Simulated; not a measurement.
Here is an unrelaxed guess for Te5W.

```cif
data_structure
_symmetry_space_group_name_H-M 'P6/mmm'
_symmetry_Int_Tables_number 191
_cell_length_a 6.7906
_cell_length_b 6.7906
_cell_length_c 5.5920
_cell_angle_alpha 90.000
_cell_angle_beta 90.000
_cell_angle_gamma 120.000
_cell_volume 223.31
loop_
_atom_site_label
_atom_site_type_symbol
_atom_site_symmetry_multiplicity
_atom_site_Wyckoff_symbol
_atom_site_fract_x
_atom_site_fract_y
_atom_site_fract_z
_atom_site_occupancy
Te1 Te 2 c 0.33333 0.66667 0.00000 1
Te2 Te 2 d 0.33333 0.66667 0.50000 1
Te3 Te 1 a 0.00000 0.00000 0.00000 1
W1 W 1 b 0.00000 0.00000 0.50000 1
```

The calculation used DFT PBE, scalar-relativistic, plane waves, PAW. Settings: cutoff 420 eV, Γ-centred mesh 3×3×4 on the computed 6-atom cell, Gaussian smearing of 0.10 eV; no spin polarisation.

Formation energies are uncorrected and refer to the elements' standard structures at the same level.

Question: Estimate its pressure, forces and energy as it stands.

Answer: The pressure is -4.1 GPa (the mean over three directions, positive in compression), the largest force is 0.00 eV/Å (symmetry fixes the atoms), and the energy is +1.29 eV/atom against the elements. The shortest distance is 2.80 Å.

Question: Is it a good guess?

Answer: A rough one: relaxing gains about 0.57 eV/atom (the start's value is from the coarse mesh, so the gain is rough) in 18 ionic steps and ends at +0.73 eV/atom on the finer mesh. The symmetry stays P6/mmm (No. 191). The volume per atom shrinks by 29.4 %, from 37.2 to 26.3 Å³. The shortest distance goes from 2.80 Å (Te–W and Te–Te) to 3.01 Å (Te–W and Te–Te). The ratio c/a of the conventional cell changes by a factor of 1.33. Conventional cell: a = 5.496 Å, c = 6.028 Å. Te on a site of symmetry -6m2 is surrounded by 8 Te at 3.01–3.17 Å; Te on a second site of symmetry -6m2 has 5 Te at 3.01–3.17 Å and 3 W at 3.17 Å; W has 8 Te at 3.01–3.17 Å; 1 more site not described.

The last run used a 12×12×6 mesh (in the run's order of axes) for its 6-atom cell and Gaussian smearing of 0.10 eV. Spin–orbit coupling, which can matter for Te and W, is left out. The cell is a metal run without spin; a magnetic state may lie lower. The reference form of Te is held partly by dispersion forces, which this level lacks. The relaxation can't lower the symmetry of the start, and the grade says only how near the guess is to its own end. Symmetry constrained the relaxation, so the result can be a saddle point. Another cell of Te5W relaxed alike, in P-62m, lies 0.40 eV/atom lower, so this cell isn't the stable form at this level.

Wall time of the runs with 6 atoms in the input, where recorded: PBE single point, 6.1 s; PBE cell relaxation (4 runs), 39 s to 4.2 min each. They ran on one thread of Arm Neoverse V2. Launch command: `dft run input.yaml --threads 1 --pin off --max-ram 2560MiB --backend cpu --events-out ev --progress --plain --runs-dir out`. This isn't a like-for-like benchmark. The hosts were shared, and the program was a development build.
